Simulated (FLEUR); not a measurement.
**1 ML Co on Mo(001), 1 substrate layers: anisotropy, exchange couplings, spiral energies and Dzyaloshinskii–Moriya interaction by force theorems**

Aim: the anisotropy, exchange couplings, spiral energies and Dzyaloshinskii–Moriya interaction of 1 ML Co on Mo(001), 1 substrate layers from single passes in the potential of one collinear state.

Method: LDA (VWN); all-electron FLAPW film, Dirac cores, scalar-relativistic bands, in FLEUR MaX-R8.1.

**1. The structure**

The cell holds 2 atoms: 1 Mo and 1 Co. Its edges and angles: a = 3.147 Å, b = 3.147 Å, c = 15.369 Å, α = 90.0°, β = 90.0°, γ = 90.0°. Pseudomorphic film on a typed substrate lattice, hard-sphere layer spacings, unrelaxed. Vacuum lies along c.

Coordinates:

```
Mo Co
1.0
     3.14683    0.00000    0.00000
     0.00000    3.14683    0.00000
     0.00000    0.00000   15.36912
Mo Co
1 1
Direct
  0.00000 0.00000 0.45546
  0.50000 0.50000 0.54454
```

**2. Self-consistent state**

The force theorems are single passes in this state's potential, so it has to be converged first.

No symmetry is used, so that later steps may turn the spins freely; k and −k are joined. FLEUR takes the sheet as a true film: the images along c are dropped, heights are typed in bohr, and the vacuum on both sides is semi-infinite. inpgen writes inp.xml from crystal.txt; cutoffs, mixing, functional, smearing and local orbitals are then set in the file. The k list scf (kpts.xml, not shown) is a Γ-centred 10×10×1 mesh; where the ranks do not divide the number of points, some are split in two of half the weight.

Input file inp.xml:

```
<?xml version="1.0" encoding="UTF-8" standalone="no"?>
<fleurInput fleurInputVersion="0.39">
   <comment>
      CoMo
   </comment>
   <calculationSetup>
      <cutoffs Kmax="3.6" Gmax="10.8" GmaxXC="10.8" numbands="0"/>
      <scfLoop itmax="120" minDistance="0.00002" maxIterBroyd="15" imix="Anderson" alpha="0.03" precondParam="0.0" spinf="2.0" sdNocoIR="T"/>
      <coreElectrons ctail="F" frcor="F" kcrel="0" coretail_lmax="0"/>
      <xcFunctional name="vwn" relativisticCorrections="F"/>
      <magnetism jspins="2" l_noco="F" l_ss="F">
         <qss>0.0 0.0 0.0</qss>
         <mtNocoParams l_mperp="F" l_mtNocoPot="F" l_relaxSQA="F" mag_mixing_scheme="0" mix_RelaxWeightOffD="1.0" l_constrained="F" mix_constr="1.0"/>
         <sourceFreeMag l_sourceFree="F" l_scaleMag="F" mag_scale="1.0"/>
      </magnetism>
      <soc l_soc="F" theta="0.0" phi="0.0" spav="F"/>
      <expertModes spex="0" secvar="F"/>
      <geometryOptimization l_f="F" forcealpha="1.0" forcemix="BFGS" epsdisp="0.00001" epsforce="0.00001"/>
      <ldaU l_linMix="F" mixParam="0.05" spinf="1.0"/>
   </calculationSetup>
   <cell>
      <bzIntegration valenceElectrons="31.0" mode="hist" fermiSmearingEnergy="0.00110248">
         <kPointListSelection listName="scf"/>
         <xi:include xmlns:xi="http://www.w3.org/2001/XInclude" href="kpts.xml"> </xi:include>
      </bzIntegration>
      <xi:include xmlns:xi="http://www.w3.org/2001/XInclude" href="sym.xml"> </xi:include>
      <filmLattice scale="1.0" dVac="8.09" dTilda="10.59">
         <bravaisMatrixFilm>
            <row-1>    5.9466468606750178     0.0000000000000000</row-1>
            <row-2>    0.0000000000000000     5.9466468606750178</row-2>
         </bravaisMatrixFilm>
         <vacuumEnergyParameters vacuum="1" spinUp="-.25" spinDown="-.25"/>
         <vacuumEnergyParameters vacuum="2" spinUp="-.25" spinDown="-.25"/>
      </filmLattice>
   </cell>
   <atomSpecies>
      <species name="Molybdenum (Mo)" element="Mo" atomicNumber="42">
         <mtSphere radius="2.35" gridPoints="777" logIncrement="0.016"/>
         <atomicCutoffs lmax="8" lnonsphr="6"/>
         <electronConfig flipSpins="F">
            <coreConfig>(1s1/2) (2s1/2) (2p1/2) (2p3/2) (3s1/2) (3p1/2) (3p3/2) (3d3/2) (3d5/2)</coreConfig>
            <valenceConfig>(4s1/2) (4p1/2) (4p3/2) (5s1/2) (4d3/2) (4d5/2)</valenceConfig>
            <stateOccupation state="(5s1/2)" spinUp="0.500000" spinDown="0.500000"/>
            <stateOccupation state="(4d3/2)" spinUp="1.000000" spinDown="1.000000"/>
            <stateOccupation state="(4d5/2)" spinUp="1.500000" spinDown="1.500000"/>
         </electronConfig>
         <energyParameters s="5" p="5" d="4" f="4"/>
         <lo type="SCLO" l="0" n="4" eDeriv="0"/>
         <lo type="SCLO" l="1" n="4" eDeriv="0"/>
      </species>
      <species name="Cobalt (Co2.000" element="Co" atomicNumber="27">
         <mtSphere radius="2.35" gridPoints="777" logIncrement="0.016"/>
         <atomicCutoffs lmax="8" lnonsphr="6"/>
         <electronConfig flipSpins="F">
            <coreConfig>(1s1/2) (2s1/2) (2p1/2) (2p3/2)</coreConfig>
            <valenceConfig>(3s1/2) (3p1/2) (3p3/2) (4s1/2) (3d3/2) (3d5/2)</valenceConfig>
            <stateOccupation state="(3d3/2)" spinUp="1.5" spinDown="1.3"/>
            <stateOccupation state="(3d5/2)" spinUp="3.0" spinDown="1.2"/>
         </electronConfig>
         <energyParameters s="4" p="4" d="3" f="4"/>
         <lo type="SCLO" l="0" n="3" eDeriv="0"/>
         <lo type="SCLO" l="1" n="3" eDeriv="0"/>
      </species>
   </atomSpecies>
   <atomGroups>
      <atomGroup species="Molybdenum (Mo)">
         <filmPos label="                   1">.0000000000 .0000000000 -1.2936236444</filmPos>
         <force calculate="T" relaxXYZ="TTT"/>
         <nocoParams  alpha="0.0" beta="0.0"/>
      </atomGroup>
      <atomGroup species="Cobalt (Co2.000">
         <filmPos label="                   2">1.000/2.000 1.000/2.000 1.2936236444</filmPos>
         <force calculate="T" relaxXYZ="TTT"/>
         <nocoParams  alpha="0.0" beta="0.0"/>
      </atomGroup>
   </atomGroups>
   <output dos="F" band="F" slice="F">
      <bandDOS minEnergy="-.5*Htr" maxEnergy="0.5*Htr" sigma="0.015" storeEVData="T"/>
      <plotting iplot="0" polar="F">
         <plot TwoD="T" vec1="  1.0  0.0  0.0" vec2="  0.0  1.0  0.0" vec3="  0.0  0.0  1.0" zero="  0.0  0.0 -0.5" file="plot"/>
      </plotting>
      <moessbauerParams electricFieldGradient="F" isomerShift="F" coreHyperfine="F" valenceHyperfine="F"/>
   </output>
</fleurInput>
```

Input file crystal.txt:

```
CoMo
&input film=T cartesian=F /
3.14683000000  0.00000000000  0.00000000000
0.00000000000  3.14683000000  0.00000000000
0.00000000000  0.00000000000  1.00000000000
1.8897261246
1.0 1.0 1.0

2
42 0.00000000000  0.00000000000  -1.29362364437
27 0.50000000000  0.50000000000  1.29362364437 : 2.000

&kpt div1=10 div2=10 div3=1 gamma=T /
```

On the command line:

```sh
$ OMP_NUM_THREADS=1 inpgen -f crystal.txt -nosym -noco > inpgen.log  # inp.xml is then edited as shown
$ OMP_NUM_THREADS=1 mpirun -n 4 fleur_MPI > fleur.log
```

Log:

```text
Welcome to FLEUR        (www.flapw.de)
      MaX-Release 8.1          (www.max-centre.eu)

 ========== k-point set info ==========
 Selected k-point list: scf
 k-point list type: mesh
 0 x 0 x 0
 Number of k points: 52

 ------------Calculation Setup---------------------------
 Number of MPI-tasks      :            4
 Number of PE/node        :            4
 Number of OMP-threads    :            1
 k-points in parallel     :            4
 pe's per k-point         :            1
 No of k-point loops      :           13
 Eigenvalue solver        :       lapack
 Number of basis functions:          318
 Approximate size of matrices (H+S) per k-point:         0.003 GB
 --------------------------------------------------------
 Iteration:     1   Distance:      42.91459276 me/bohr^3
 Iteration:     2   Distance:      19.39371540 me/bohr^3
 Iteration:     3   Distance:      13.83661784 me/bohr^3
 Iteration:     4   Distance:      12.82852277 me/bohr^3
 Iteration:     5   Distance:       9.68989355 me/bohr^3
 Iteration:     6   Distance:      12.66186231 me/bohr^3
 Iteration:     7   Distance:       5.50020078 me/bohr^3
 Iteration:     8   Distance:       4.35162749 me/bohr^3
 Iteration:     9   Distance:       4.98472102 me/bohr^3
 Iteration:    10   Distance:       2.72544441 me/bohr^3
[... 23 iterations left out ...]
 Iteration:    34   Distance:       0.00281613 me/bohr^3
 Iteration:    35   Distance:       0.00324686 me/bohr^3
 Iteration:    36   Distance:       0.00093078 me/bohr^3
 Iteration:    37   Distance:       0.00025733 me/bohr^3
 Iteration:    38   Distance:       0.00019589 me/bohr^3
 Iteration:    39   Distance:       0.00018127 me/bohr^3
 Iteration:    40   Distance:       0.00009276 me/bohr^3
 Iteration:    41   Distance:       0.00005992 me/bohr^3
 Iteration:    42   Distance:       0.00003817 me/bohr^3
 Iteration:    43   Distance:       0.00000826 me/bohr^3

 ********************************************************************
 Run finished successfully
 Stop message:
   all done
 ********************************************************************

--- out.xml (last complete iteration) ---
<iteration numberForCurrentRun="   43" overallNumber="   43">
         [... left out ...]
         <bandgap value="0.0068542693" units="eV"/>
         <sumValenceSingleParticleEnergies value="-38.1245678612" units="Htr"/>
         <FermiEnergy value="-0.1728501080" units="Htr"/>
         <valenceDensity>
            <mtCharges spin="1">
               <mtCharge atomType="1" total="6.0222607" s="1.1048654" p="2.9987520" d="1.9093286" f="0.0075666"/>
               <mtCharge atomType="2" total="8.7201598" s="1.2335661" p="3.1265067" d="4.3499878" f="0.0076668"/>
            </mtCharges>
            <mtCharges spin="2">
               <mtCharge atomType="1" total="5.5025606" s="1.1016427" p="2.9903080" d="1.4020843" f="0.0070576"/>
               <mtCharge atomType="2" total="7.1918920" s="1.2133889" p="3.1164079" d="2.8538975" f="0.0063504"/>
            </mtCharges>
            <spinDependentCharge spin="1" total="16.6851519" interstitial="1.7554914" mtSpheres="14.7424205" vacuum1="0.0565954" vacuum2="0.1306446"/>
            <spinDependentCharge spin="2" total="14.3148484" interstitial="1.5293265" mtSpheres="12.6944526" vacuum1="0.0307652" vacuum2="0.0603042"/>
            <totalCharge value="31.0000002615"/>
         </valenceDensity>
         [... left out ...]
         <allElectronCharges>
            <spinDependentCharge spin="1" total="35.6851519" interstitial="1.7554926" mtSpheres="33.7424193" vacuum1="0.0565954" vacuum2="0.1306446"/>
            <spinDependentCharge spin="2" total="33.3148484" interstitial="1.5293276" mtSpheres="31.6944514" vacuum1="0.0307652" vacuum2="0.0603042"/>
            <totalCharge value="69.0000002619"/>
         </allElectronCharges>
         <magneticMomentsInMTSpheres units="muBohr">
            <globalMagMoment atomType="1" vec="0.00000   0.00000   0.51970"/>
            <localMagMoment atomType="1" vec="0.00000   0.00000   0.51970"/>
            <globalMagMoment atomType="2" vec="0.00000   0.00000   1.52827"/>
            <localMagMoment atomType="2" vec="0.00000   0.00000   1.52827"/>
         </magneticMomentsInMTSpheres>
         <moessbauerParams unitsHFF="kG" unitsIS="e/bohr^3" unitsEFG="Htr/bohr^2">
         </moessbauerParams>
         <totalEnergy value="    -5436.4302301275" units="Htr">
            <sumOfEigenvalues value="    -3241.8985412398">
               <coreElectrons value="-3203.7739733786"/>
               <valenceElectrons value="-38.1245678612"/>
            </sumOfEigenvalues>
            <densityCoulombPotentialIntegral value="-8611.1213526814"/>
            <densityEffectivePotentialIntegral value="-8845.3232321876"/>
            <chargeDenXCDenIntegral value="-176.7613021918"/>
            <FockExchangeEnergyValence value="0.0000000000"/>
            <FockExchangeEnergyCore value="0.0000000000"/>
            <atomTypeDependentContributions atomType="1">
               <electronNucleiInteractionDifferentMTs value="4871.1529577891"/>
               <MadelungTerm value="-16.4207982466"/>
            </atomTypeDependentContributions>
            <atomTypeDependentContributions atomType="2">
               <electronNucleiInteractionDifferentMTs value="1665.7118436838"/>
               <MadelungTerm value="-4.2473428233"/>
            </atomTypeDependentContributions>
            <tkbTimesEntropy value="0.0002277726"/>
            <freeEnergy value="-5436.4304579000"/>
            <extrapolationTo0K value="-5436.4303440137"/>
         </totalEnergy>
         <densityConvergence units="me/bohr^3">
            <chargeDensity spin="1" distance="0.0000042763"/>
            <chargeDensity spin="2" distance="0.0000045771"/>
            <overallChargeDensity distance="0.0000032033"/>
            <spinDensity distance="0.0000082591"/>
         </densityConvergence>
      </iteration>
```

The job ended after 99 s (4 MPI ranks of Arm Neoverse V1, shared host; peak memory 0.73 GiB).

This step gave:

* free energy: -147932.8090 eV
* program's band gap on this mesh (in a metal only a level spacing): 0.006854 eV
* magnetization: 2.370 μB
* final state: ferromagnetic
* largest moment: 1.528 μB

After 43 cycles the largest moment stands at 1.53 μB.

**3. Energy against the direction of the moments**

Anisotropy is a small difference, so it is taken from sums over occupied states at a frozen potential, where most errors cancel.

One pass with spin–orbit coupling for each direction, from the saved density. The k list mae (kpts.xml, not shown) is a Γ-centred 20×20×1 mesh.

Changes to inp.xml since step 2:

```diff
@@ -6,4 +6,4 @@
    <calculationSetup>
-      <cutoffs Kmax="3.6" Gmax="10.8" GmaxXC="10.8" numbands="0"/>
-      <scfLoop itmax="120" minDistance="0.00002" maxIterBroyd="15" imix="Anderson" alpha="0.03" precondParam="0.0" spinf="2.0" sdNocoIR="T"/>
+      <cutoffs Kmax="3.6" Gmax="10.8" GmaxXC="10.8" numbands="79"/>
+      <scfLoop itmax="1" minDistance="0.00002" maxIterBroyd="15" imix="Anderson" alpha="0.03" precondParam="0.0" spinf="2.0" sdNocoIR="T"/>
       <coreElectrons ctail="F" frcor="F" kcrel="0" coretail_lmax="0"/>
@@ -15,3 +15,3 @@
       </magnetism>
-      <soc l_soc="F" theta="0.0" phi="0.0" spav="F"/>
+      <soc l_soc="T" theta="0.0" phi="0.0" spav="F"/>
       <expertModes spex="0" secvar="F"/>
@@ -22,3 +22,3 @@
       <bzIntegration valenceElectrons="31.0" mode="hist" fermiSmearingEnergy="0.00110248">
-         <kPointListSelection listName="scf"/>
+         <kPointListSelection listName="mae"/>
          <xi:include xmlns:xi="http://www.w3.org/2001/XInclude" href="kpts.xml"> </xi:include>
@@ -83,2 +83,5 @@
    </output>
+   <forceTheorem>
+      <MAE theta="0.0 1.5707963 1.5707963 0.7853982" phi="0.0 0.0 1.5707963 0.0"/>
+   </forceTheorem>
 </fleurInput>
```

On the command line:

```sh
$ OMP_NUM_THREADS=1 mpirun -n 4 fleur_MPI -warn_only > fleur.log
```

Log:

```text
[banner, memory and clock lines left out]
Welcome to FLEUR        (www.flapw.de)
      MaX-Release 8.1          (www.max-centre.eu)

 ========== k-point set info ==========
 Selected k-point list: mae
 k-point list type: mesh
 0 x 0 x 0
 Number of k points: 400

 [... set-up left out ...]
 ********************************************************************
 Run finished successfully
 Stop message:
   Forcetheorem MAE
 ********************************************************************

--- out.xml (force theorem) ---
<Forcetheorem_MAE Angles="4" units="Htr">
            <Angle theta="0.0000000" phi="0.0000000" ev-sum="-38.128052317"/>
            <Angle theta="1.5707963" phi="0.0000000" ev-sum="-38.128037644"/>
            <Angle theta="1.5707963" phi="1.5707963" ev-sum="-38.128037647"/>
            <Angle theta="0.7853982" phi="0.0000000" ev-sum="-38.128045088"/>
         </Forcetheorem_MAE>
```

Elapsed: 70 s, on 4 MPI ranks; peak memory 0.99 GiB; 4.7 min of CPU time.

Anisotropy energies, by row:

| axis | x | y | z | band energy less the first axis' (meV a cell) |
| --- | --- | --- | --- | --- |
| z | 0 | 0 | 1 | 0 |
| x | 1 | 0 | 0 | 0.3993 |
| y | 0 | 1 | 0 | 0.3992 |
| 45 degrees from z toward x | 0.7071 | 0 | 0.7071 | 0.1967 |

Shape anisotropy is not in these numbers.

**4. Cone spirals, atoms 1 and 1, phase 0°**

A wider cone gives larger energy differences but is a harder test of the force theorem; spirals of any q fit in this cell.

The named atoms tilt by 45° and precess with wavevector q; single atoms give J_aa(q), pairs at phases 0° and 90° the two parts of J_ab(q). The points are the irreducible ones of a 6×6×1 mesh. The k list spirals (kpts.xml, not shown) is a Γ-centred 24×24×1 mesh.

Changes to inp.xml since step 3:

```diff
@@ -6,3 +6,3 @@
    <calculationSetup>
-      <cutoffs Kmax="3.6" Gmax="10.8" GmaxXC="10.8" numbands="79"/>
+      <cutoffs Kmax="3.6" Gmax="10.8" GmaxXC="10.8" numbands="0"/>
       <scfLoop itmax="1" minDistance="0.00002" maxIterBroyd="15" imix="Anderson" alpha="0.03" precondParam="0.0" spinf="2.0" sdNocoIR="T"/>
@@ -10,3 +10,3 @@
       <xcFunctional name="vwn" relativisticCorrections="F"/>
-      <magnetism jspins="2" l_noco="F" l_ss="F">
+      <magnetism jspins="2" l_noco="T" l_ss="T">
          <qss>0.0 0.0 0.0</qss>
@@ -15,3 +15,3 @@
       </magnetism>
-      <soc l_soc="T" theta="0.0" phi="0.0" spav="F"/>
+      <soc l_soc="F" theta="0.0" phi="0.0" spav="F"/>
       <expertModes spex="0" secvar="F"/>
@@ -22,3 +22,3 @@
       <bzIntegration valenceElectrons="31.0" mode="hist" fermiSmearingEnergy="0.00110248">
-         <kPointListSelection listName="mae"/>
+         <kPointListSelection listName="spirals"/>
          <xi:include xmlns:xi="http://www.w3.org/2001/XInclude" href="kpts.xml"> </xi:include>
@@ -68,3 +68,3 @@
          <force calculate="T" relaxXYZ="TTT"/>
-         <nocoParams  alpha="0.0" beta="0.0"/>
+         <nocoParams  alpha="0.0" beta="0.7853982"/>
       </atomGroup>
@@ -84,3 +84,14 @@
    <forceTheorem>
-      <MAE theta="0.0 1.5707963 1.5707963 0.7853982" phi="0.0 0.0 1.5707963 0.0"/>
+      <spinSpiralDispersion>
+         <q>0.00000000 0.00000000 0.00000000</q>
+         <q>0.00000000 0.16666667 0.00000000</q>
+         <q>0.00000000 0.33333333 0.00000000</q>
+         <q>0.00000000 0.50000000 0.00000000</q>
+         <q>0.16666667 0.16666667 0.00000000</q>
+         <q>0.16666667 0.33333333 0.00000000</q>
+         <q>0.16666667 0.50000000 0.00000000</q>
+         <q>0.33333333 0.33333333 0.00000000</q>
+         <q>0.33333333 0.50000000 0.00000000</q>
+         <q>0.50000000 0.50000000 0.00000000</q>
+      </spinSpiralDispersion>
    </forceTheorem>
```

Log:

```text
[banner, memory and clock lines left out]
Welcome to FLEUR        (www.flapw.de)
      MaX-Release 8.1          (www.max-centre.eu)
 qss = 0 ; not a spin-spiral!

 ========== k-point set info ==========
 Selected k-point list: spirals
 k-point list type: mesh
 0 x 0 x 0
 Number of k points: 576

 [... set-up left out ...]
 ********************************************************************
 Run finished successfully
 Stop message:
   Forcetheorem:SpinSpiralDispersion
 ********************************************************************

--- out.xml (force theorem) ---
<Forcetheorem_SSDISP qvectors="10" units="Htr">
            <Entry q="1" ev-sum="-38.1230848"/>
            <Entry q="2" ev-sum="-38.1230568"/>
            <Entry q="3" ev-sum="-38.1230834"/>
            <Entry q="4" ev-sum="-38.1231337"/>
            <Entry q="5" ev-sum="-38.1230446"/>
            <Entry q="6" ev-sum="-38.1230833"/>
            <Entry q="7" ev-sum="-38.1231241"/>
            <Entry q="8" ev-sum="-38.1230654"/>
            <Entry q="9" ev-sum="-38.1230822"/>
            <Entry q="10" ev-sum="-38.1230643"/>
         </Forcetheorem_SSDISP>
```

Wall time 7.7 min (4 MPI ranks); peak memory 1.1 GiB.

Spiral energies, by row:

| q1 | q2 | q3 | band energy less that at q = 0 (meV a cell) |
| --- | --- | --- | --- |
| 0 | 0 | 0 | 0 |
| 0 | 0.1667 | 0 | 0.7619 |
| 0 | 0.3333 | 0 | 0.0381 |
| 0 | 0.5 | 0 | -1.331 |
| 0.1667 | 0.1667 | 0 | 1.094 |
| 0.1667 | 0.3333 | 0 | 0.04082 |
| 0.1667 | 0.5 | 0 | -1.069 |
| 0.3333 | 0.3333 | 0 | 0.5279 |
| 0.3333 | 0.5 | 0 | 0.07075 |
| 0.5 | 0.5 | 0 | 0.5578 |

(Part 1 of 3 ends here.)

[Logs and program files are shortened in this print: banners, set-up blocks, solver, clock and traceback lines can be left out without a mark of their own.]

[Logs are printed without paths, hosts, clocks, repeated set-up lines and the standing remarks that a program may print on its own settings, such as how far it seeks lower states.]

[Hosts, paths, dates, database ids (printed as entryN), source tags and the programs' standing remarks are cut or masked in the printed files.]

[Where a cell is said to come from a database of computed structures, the database is the Materials Project.]
